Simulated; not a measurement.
The elements of this relaxed trial crystal are hidden behind letters.

```
lattice vectors (Å)
   2.3377   -4.0243    0.0000
   2.3377    4.0243    0.0000
  -1.5638    0.0000    4.3968
fractional positions
X 0.0000 0.0000 0.0000
Z 0.3327 0.6673 0.0000
Z 0.6673 0.3327 0.0000
Z 0.5000 0.5000 0.5000
Z 0.1649 0.8351 0.5000
Z 0.8351 0.1649 0.5000
```

These are results of DFT PBE, scalar-relativistic, plane waves, PAW, not measurements. Cutoff 420 eV, Γ-centred 8×8×8 mesh (6-atom cell), Gaussian smearing of 0.10 eV, no spin polarisation.

- Space group: C2/m (No. 12)
- Conventional cell: a = 4.675 Å, b = 8.049 Å, c = 4.667 Å, β = 109.6°
- Volume per atom: 13.79 Å³
- Density: 11.60 g/cm³
- Formation energy: +0.05 eV/atom
- Gap on the 8×8×8 mesh of the 6-atom cell: 0 eV (a metal)

Energies are uncorrected and count from the elements' standard states at the same level.

Q: X is a d-block element of period 4 and Z is a d-block element of period 5. Which elements are they?

A: X = Cu, Z = Rh, so the formula is CuRh5. Density times volume gives a mean mass of 11.60 × 13.79/1.6605 = 96.3 u per atom, and this set has 96.3 u. Around Cu lie 12 Rh at 2.68–2.70 Å; Rh on a site of symmetry 2 has 3 Cu at 2.68–2.70 Å and 9 Rh at 2.69–2.70 Å; around Rh on a site of symmetry 2/m lie 10 Rh at 2.69–2.70 Å and 2 Cu at 2.69 Å; 1 more site not described. Other sets within the hints have nearly the same mass, so mass alone doesn't settle it; this one was computed.

A structure relaxed within its symmetry needn't be a true minimum. Another cell of the same search, in P-3m1, lies 37 meV/atom lower, so this cell isn't the stable form at this level.

Wall time of the runs, where recorded: PBE single point (6 atoms), 84 s; PBE cell relaxation (3 runs, 6 to 12 atoms), 87 s to 8.2 min each. They ran on one thread of Intel Xeon at 2.5 GHz (Skylake/Cascade Lake). Launch command: `dft run input.yaml --threads 1 --pin off --max-ram 2560MiB --backend cpu --events-out ev --progress --plain --runs-dir out`. This isn't a like-for-like benchmark. The hosts were shared with other jobs. The program was a development build.
